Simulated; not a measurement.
Free-standing sheet of LaTeCl:

```xyz
3
Lattice="4.2682 0.0000 0.0000 -2.1341 3.6964 0.0000 0.0000 0.0000 32.0000" Properties=species:S:1:pos:R:3 pbc="T T F"
La    0.0000    0.0000   15.9602
Te    0.0000    2.4643   17.8477
Cl    0.0000    2.4643   14.1921
```

The calculation used DFT PBE+D3(BJ), scalar-relativistic, plane waves, PAW. Cutoff 420 eV; k points 9×9×1 on the computed 3-atom cell (Γ-centred); Gaussian smearing, width 0.02 eV; no spin polarisation. No periodic images along c.

Without a field its gap is 1.68 eV.

(1) An external electric field is applied along +c with the atoms held. How do the gap, the energy and the largest force respond?

All gaps are read on the mesh alone.

Spin-orbit coupling is left out, which matters for the bands of heavy elements. Empty f levels come out too low without a Hubbard U and can form the conduction band's edge or flat bands above it. The sheet is a generated trial structure of the 1H type, which may not exist. An odd k mesh misses the midpoints of the zone's edges, so a slab's gap and band edges read on it can be off.

Results:

(1) 
```
field (V/Å)      gap  ΔE (meV/cell)  largest force (eV/Å)
      -0.20  1.70 eV          -22.9                 0.101
      +0.10  1.67 eV            4.6                 0.049
      +0.20  1.66 eV            4.7                 0.098
      +0.35  1.64 eV           -3.7                 0.171
```

The energies follow ΔE = −p·F − ½·α·F² with |p| = 0.069 e·Å and α = 0.455 e·Å²/V a cell (6.6 Å³ as a polarisability volume), for clamped atoms.

Wall times with 3 atoms in the input: PBE+D3(BJ) single point (4 runs), 14 to 15 s each; PBE+D3(BJ) cell relaxation, 16 s. They ran on 2 threads of Intel Xeon Platinum 8375C (Ice Lake). Launch command: `dft run input.yaml --threads 2 --pin off --max-ram 4096MiB --backend cpu --events-out ev --progress --plain --runs-dir out`. The times give a sense of scale, and aren't a controlled comparison. The hosts were shared with other jobs. The program was a development build.
